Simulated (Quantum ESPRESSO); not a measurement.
## CoP in Quantum ESPRESSO: convergence with density cutoff

Crystal: CoP.

```xyz
2
Lattice="0.0000 2.3108 2.3108 2.3108 0.0000 2.3108 2.3108 2.3108 0.0000" Properties=species:S:1:pos:R:3 pbc="T T T"
Co    2.3108    2.3108    2.3108
P     0.0000    0.0000    0.0000
```

The cell was built by a generator and needn't be a form met in nature.

```yaml
Program: Quantum ESPRESSO 7.5
Task: single point
Functional: PBEsol
Potentials_or_basis: GBRV 1.5 PBEsol
Cutoff: 762 eV
Density_cutoff: 3048 eV
k_mesh: 10 × 10 × 10
Occupations: methfessel-paxton, width 0.136 eV
Spin: collinear spin, ferromagnetic start
Starting_moments: "[2.0, 0.0] μB"
```

These are the settings of the first run; the series varies density cutoff, with any setting tied to it.

Hardware: 1 thread of Arm Neoverse V2 (shared host).

```tsv
density cutoff	energy less the tightest run, at zero smearing (meV/atom)	pressure (GPa)	SCF cycles	CPU time (s)	peak memory (GiB)
224 Ry	0.30	-7.14	18	53	0.1
280 Ry	0.13	-7.20	19	59	0.11
336 Ry	0.12	-7.13	18	58	0.13
392 Ry	0.07	-7.14	18	59	0.14
448 Ry	0.09	-7.13	18	62	0.16
560 Ry	0.09	-7.19	19	69	0.21
672 Ry	-0.18	-7.13	18	70	0.25
896 Ry	0.00	-7.14	18	80	0.34
```

Against the tightest run, the energy stays within 1 meV/atom from 224 Ry on; the pressure stays within 0.1 GPa from 224 Ry on. The tightest run that finished is the yardstick and may itself not be fully converged.

Caveat, for the tightest run too: the starting moments collapsed, and a magnetic state may lie lower.
